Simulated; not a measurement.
## YTe (zincblende structure)

Computed with an electronic-structure code (plane waves, PAW, 500 eV cutoff): r²SCAN, scalar-relativistic, no spin polarisation, Γ-centred 8×8×8 mesh, 0.05 eV Gaussian smearing; PAW files: the program's generated set soft_2.

```
Y Te
1.0
     0.00000    3.42512    3.42512
     3.42512    0.00000    3.42512
     3.42512    3.42512    0.00000
Y Te
1 1
Direct
  0.00000 0.00000 0.00000
  0.25000 0.25000 0.25000
```

This is a trial structure; measured cells of the compound in the Crystallography Open Database are in space group Fm-3m (rock salt).

The run above is the reference. The same cell was run again with other input settings; several of them aren't fit for production, so the rows show the settings' effect and aren't properties of the material.

```tsv
keys changed	outcome	ΔE (meV/atom)	P (GPa)	gap on the mesh (eV)	cell moment (μB)	largest force component (eV/Å)	SCF iterations	rough core-seconds	new warnings
none (reference)	converged	0.0	0.0	metal	–	0.000	–	–	–
hamiltonian.hubbard: {"sites": [{"species": "Y", "l": "d", "u_eff": 8.0}], "double_counting": "fll"}	converged	–	7.5	metal	–	0.000	9	15	filled band counts differ across k points
hamiltonian.dispersion: "d3bj"; hamiltonian.xc: "r2scan" → "pbesol"	converged	–	-2.7	metal	–	0.000	6	5	–
hamiltonian.xc: "r2scan" → "lda"	converged	–	-2.5	metal	–	0.000	7	8	–
hamiltonian.xc: "r2scan" → "rpbe"	converged	–	1.5	metal	–	0.000	6	5	–
hamiltonian.xc: "r2scan" → "rpbe"; scf.mixing.algorithm: "msr1"; scf.mixing.beta: 0.2; scf.mixing.ndim: 4	converged	–	1.5	metal	–	0.000	7	8	–
scf.mixing.preconditioner: "local_kerker"	converged	0.0	0.0	metal	–	0.000	7	10	–
```

ΔE is the energy with the smearing extrapolated to zero. It is left out where the change alters the Hamiltonian or the spin treatment. The varied runs start from atomic densities (corrected by the program's trained start where that serves), with the default search for lower states unless a row changes it.

Task: What happens with these changes: kpoints.mp_grid.grid: [8, 8, 8] → [12, 12, 12]; scf.convergence.dr2_threshold: 1e-06; scf.occupations.width: 0.05 → null; scf.occupations.method: "gaussian" → "tetrahedron"?

Result: outcome converged, ΔE (meV/atom) 0.6, P (GPa) 0.0, gap on the mesh (eV) metal, largest force component (eV/Å) 0.000, SCF iterations 8, rough core-seconds 25, new warnings band table not solved further; force scf threshold loose; stress scf threshold loose; tetrahedron derivatives may miss energy slope.

Changing scf.mixing.preconditioner only steers the path to self-consistency, so the energy stays within 0.5 meV/atom.

The pair part of a dispersion correction pulls inward (a three-body part mostly pushes out), and in metals and ionic crystals with large ions it often overbinds.

1 further run (cut off, refused for memory, with changed atoms or starts, or in doubt) is left out.

Of the reference: These numbers lack spin–orbit coupling. The cell is a metal with an odd number of electrons, and spin polarisation wasn't tried.

Hardware for the timed runs behind this: 2 threads of Arm Neoverse V1. The hosts were shared with other jobs. The program was a development build.
